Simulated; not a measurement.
**AgPb$_{2}$: single run**

Run with:

```bash
dft run input.yaml --threads 1 --pin off --max-ram 2560MiB --backend cpu --events-out ev --progress --plain --runs-dir out
```

The input file (plane waves):

```yaml
crystal:
  lattice:
    - [-0.00107156, -0.00079698, 5.89600828]
    - [3.61389981, -3.61395631, 2.94783612]
    - [3.61423386, 3.6132188, -2.94914955]
  atoms:
    - { symbol: Ag, position: [0.250702, 0.986713, 0.992678] }
    - { symbol: Ag, position: [0.767548, 0.006227, 0.010259] }
    - { symbol: Pb, position: [0.656037, 0.506875, 0.806573] }
    - { symbol: Pb, position: [0.150914, 0.192843, 0.511538] }
    - { symbol: Pb, position: [0.347451, 0.498471, 0.185555] }
    - { symbol: Pb, position: [0.861263, 0.797838, 0.513218] }
kpoints:
  mp_grid: { grid: [4, 4, 4], shift: [0.0, 0.0, 0.0] }
magnetization:
  spin_polarized: false
scf:
  occupations: { method: fermi_dirac, width: 0.0108 }
  eigensolver: { kind: davidson }
hamiltonian:
  pseudopotentials: { kind: paw }
  xc: r2scan
basis:
  ecutwfc: 500
  precision: f64
output:
  forces: true
  stress: true
  eigenvalues: true
```

Origin of the cell: a known structure type with other elements, at an estimated volume, so it need not be a known compound.

Output (shortened):

```
Pseudopotentials: kind: paw
Pseudopotential: Ag, paw, valence charge 19, recommended cutoff 500 eV (meta_gga), Ag.paw
Pseudopotential: Pb, paw, valence charge 14, recommended cutoff 500 eV (meta_gga), Pb.paw
Functional definition: r2SCAN
  exchange = r2scan_x(k0 = k0, k1 = k1, a1 = a1)
  correlation = r2scan_c
Crystal: 6 atoms, lattice volume = 153.984 Å³
Basis set: ecut = 500 eV, 3903 PW (Γ), exchange–correlation on 180×180×180 points (64 copies of the dense FFT grid, shifted against one another)
Bands: 57, of which v1, the nominal top of the filled ones, is band 47 counted from 1 (46 counted from 0)
Symmetry: 1 space group operations
Space group: P1 (ITA 1), of the structure as read, at distance tolerance 5.4e-5 Å
[… 7 lines left out …]
Initial density: superposition of atomic densities (neutral atoms: chi_scale 0, normalization atom), corrected by the library's trained network
Functional: x = r2scan, c = r2scan; τ floored in thin density (d = 2e-4 eV/Å³)
SCF iter   1: F=—  HF=-62891.053201 eV  Δρ=7.81e-3  dr2=7.99e-2  dr2_τ=5.29e-3
SCF iter   2: F=—  HF=-62891.059189 eV  Δρ=3.62e-3  dr2=1.22e-2  dr2_τ=1.16e-3  defer=25
SCF iter   3: F=—  HF=-62891.059771 eV  Δρ=1.14e-3  dr2=2.11e-3  dr2_τ=7.68e-5
SCF iter   4: F=—  HF=-62891.060351 eV  Δρ=4.24e-4  dr2=3.00e-4  dr2_τ=6.03e-6  defer=4
SCF iter   5: F=—  HF=-62891.060645 eV  Δρ=9.61e-5  dr2=1.62e-5  dr2_τ=6.93e-7
SCF iter   6: F=—  HF=-62891.060671 eV  Δρ=2.38e-5  dr2=9.31e-7  dr2_τ=4.75e-8
SCF iter   7: F=-62891.060672 eV  HF=-62891.060672 eV  Δρ=7.00e-6  dr2=7.75e-8  dr2_τ=3.20e-9
SCF 1 converged in 7 iterations: F = -62891.060672 eV  dr2 = 7.75e-8
SCF converged after 7 iterations
Free energy (F): -62891.060672 eV
Harris-Foulkes:  -62891.060672 eV  (|F-HF|=1.26e-8)
Internal energy: -62891.059717 eV  (E = F + TS)
E sigma→0 (E₀):  -62891.060194 eV
Entropy (-TS):   -0.000955 eV (-0.159 meV/atom)
Fermi energy:    12.613867 eV
--- Per-component energies (eV) ---
  E_band       = -798.236203
  E_kinetic    = 2212.100706
  E_local      = -9985.568229  (includes V_loc(G=0)·N_el)
  E_nonlocal   = 1564.111172
  E_hartree    = 4334.672154
  E_xc         = -1188.663400
  E_vxc        = -1105.810426  (∫ρ·V_xc dr)
  E_paw        = -49582.567861  (= ΣΔE_a)
  E_vpaw       = -2233.337471  (= ΣTr[D̂ρ^β])
  E_aug_tail   = 0.000197  (compensation charges beyond the density's cutoff)
  E_vtau       = 80.918931  (kinetic-family band-sum trace: ∫τ·v_τ [+ j·A + Jᵃ·Aᵃ] dr)
  E_ewald      = -10247.987844
  E_core_change = 2.843388  (= ΣΔE_core)
  E_smearing   = -0.000955  (= −TS)
  Σ components = -62891.060672   (vs F -62891.060672, Δ=0.00e0)
--- Forces (eV/Å), atoms counted from 1 ---
  atom   1  Ag     0.305508     0.061873     0.244307
  atom   2  Ag    -0.061191    -0.026777    -0.314328
  atom   3  Pb     0.154436     0.249547     0.072622
  atom   4  Pb    -0.389239     0.334544     0.151754
  atom   5  Pb    -0.213549    -0.043531    -0.068167
  atom   6  Pb     0.203976    -0.575679    -0.086165
  max |Σ_I F_I| component: 6.00e-5 eV/Å
--- Stress (GPa, compression-positive) ---
        1.543016      -0.309725       0.079898
       -0.309724       1.369055      -0.047584
        0.079898      -0.047584       0.269775
  P = ⅓ Tr σ = 1.0606 GPa (10.606 kbar)
```

Caveats: no spin-orbit coupling, though heavy elements are present; the k mesh is coarse if the cell is a metal.

It ran for 100 s on 1 thread of Intel(R) Xeon(R) Platinum 8259CL CPU @ 2.50GHz (Skylake/Cascade Lake) (shared host), peak memory 0.94 GiB, from the program's own first density.
